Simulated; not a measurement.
Crystal: RhO2.

```
CELL_PARAMETERS angstrom
0.00000 2.39676 2.39676
2.39676 0.00000 2.39676
2.39676 2.39676 0.00000
ATOMIC_POSITIONS crystal
Rh 0.00000 0.00000 0.00000
O 0.25000 0.25000 0.25000
O 0.75000 0.75000 0.75000
```

The cell comes from a database or a generator and needn't be the stable form of this composition.

* Program: an electronic-structure code
* Task: relaxation of cell and atoms
* Functional: PBE
* Potentials or basis: built-in PAW
* Cutoff: 420 eV (not typed: the program's choice for these potentials)
* k mesh: 10 × 10 × 10
* Occupations: fermi-dirac, width 0.05 eV
* Spin: no spin polarisation

At the start: volume 9.18 Å³/atom.

Problem. How do energy, volume and symmetry change on relaxing?

Solution. It ends after 9 steps and the volume is 9.86 Å³/atom (+7.5 %); space group Fm-3m (No. 225, to 0.05 Å).

Step by step:
| step | energy change (eV) | largest force (eV/Å) | volume (Å³) |
| --- | --- | --- | --- |
| 1 | 0.0000 | 0.0000 | 27.54 |
| 2 | -0.1100 | 0.0000 | 29.11 |
| 3 | -0.1124 | 0.0000 | 29.45 |
| 4 | -0.1123 | 0.0000 | 29.49 |
| 5 | -0.1279 | 0.0000 | 29.49 |
| 6 | -0.1277 | 0.0000 | 29.59 |
| 7 | -0.1281 | 0.0000 | 29.59 |
| 8 | -0.1280 | 0.0000 | 29.59 |
| 9 | -0.1283 | 0.0000 | 29.59 |

Final structure:
```
Rh O
1.0
     0.00000    2.45495    2.45495
     2.45495    0.00000    2.45495
     2.45495    2.45495    0.00000
Rh O
1 2
Direct
  0.00000 0.00000 0.00000
  0.25000 0.25000 0.25000
  0.75000 0.75000 0.75000
```

Caveat: the plane-wave basis is chosen anew once the cell has moved, so the energies of steps on either side of that aren't comparable; the pressure holds a Pulay correction of +0.9 GPa for the finite cutoff; an odd number of electrons without spin polarisation forces a metal; a magnetic or distorted state may lie lower.

The PBE cell relaxation behind this (3 atoms in its input) took 3.5 s of wall time on 2 threads of AMD EPYC 9R45 (Zen 5), with a peak memory of 0.39 GiB. The command was `dft run input.yaml --threads 2 --pin off --max-ram 5632MiB --backend cpu --events-out ev --progress --plain --runs-dir out`. The host was shared, and the program was a development build.
